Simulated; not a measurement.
A crystal relaxed with r2SCAN in a PAW code has space group Cm (No. 8) and a = 13.448 Å, b = 3.237 Å, c = 8.088 Å, β = 101.1°.

```tsv
atom	site	x	y	z
Xx	2a	0.1354	0.5000	0.4851
Sc	2a	0.3654	0.0000	0.5155
Sc	2a	0.0279	0.0000	0.8215
Sc	2a	0.1939	0.5000	0.1314
Sc	2a	0.3106	0.0000	0.8650
Sc	2a	0.4669	0.5000	0.1824
O	2a	0.1246	0.0000	0.2684
O	2a	0.3259	0.5000	0.0338
O	2a	0.2933	0.5000	0.3775
O	2a	0.4642	0.0000	0.3378
O	2a	0.0285	0.5000	0.6658
O	2a	0.4958	0.0000	0.9997
O	2a	0.1737	0.0000	0.9635
O	2a	0.2183	0.0000	0.6298
O	2a	0.3754	0.5000	0.7228
```

The r2SCAN gap is indirect, 4.04 eV (Γ to Y₂), below the direct gap of 4.30 eV at Γ. HSE06 gives an indirect gap of 5.19 eV, from Γ to Y₂; the least direct gap is 5.50 eV at Γ. With PBE the valence top lies at Γ and the conduction bottom at Y₂, 3.54 eV higher; the smallest vertical gap, at Γ, is 3.79 eV. Meshes: r2SCAN 8×8×4, HSE06 6×6×2, PBE 8×8×4. r2SCAN's ε∞ is 4.4, 4.6 and 4.6 along x, y and z.

Q: Which element is Xx?
A. Y
B. La
C. Lu

A: A. Xx is Y: a 15-atom cell of YSc5O9 built on the B-type structure (relaxed group Cm). Y has 7 O at 2.17–2.44 Å; Sc has 7 O at 2.10–2.34 Å; Sc has 6 O at 2.05–2.26 Å; Sc has 7 O at 2.08–2.67 Å; Sc has 7 O at 2.06–2.52 Å; Sc has 6 O at 2.04–2.27 Å; O has 3 Sc at 2.10–2.26 Å and 2 Y at 2.37 Å; O has 4 Sc at 2.04–2.10 Å (further sites aren't listed).

No spin polarisation. The prototype was imposed, so other structures may be more stable.

The meshes of the hybrids are coarse, so their gaps aren't converged to the digits shown.

For a response run the program warns that the ground state's bands aren't all converged, so ε∞ carries an extra error.

Timing: 7 timed runs behind this (inputs of 15 atoms) took 11 s to 2.6 min of wall time each (median 80 s), on one NVIDIA H100 GPU, with 2 threads of AMD EPYC 7R13 (Zen 3). For example: PBE band structure, 11 s; r2SCAN single point, 11 s; r2SCAN relaxation, 50 s; PBE relaxation, 80 s; HSE06 single point, 2.5 min. The times give a sense of scale, and aren't a controlled comparison. The hosts were shared, and the program was a development build.
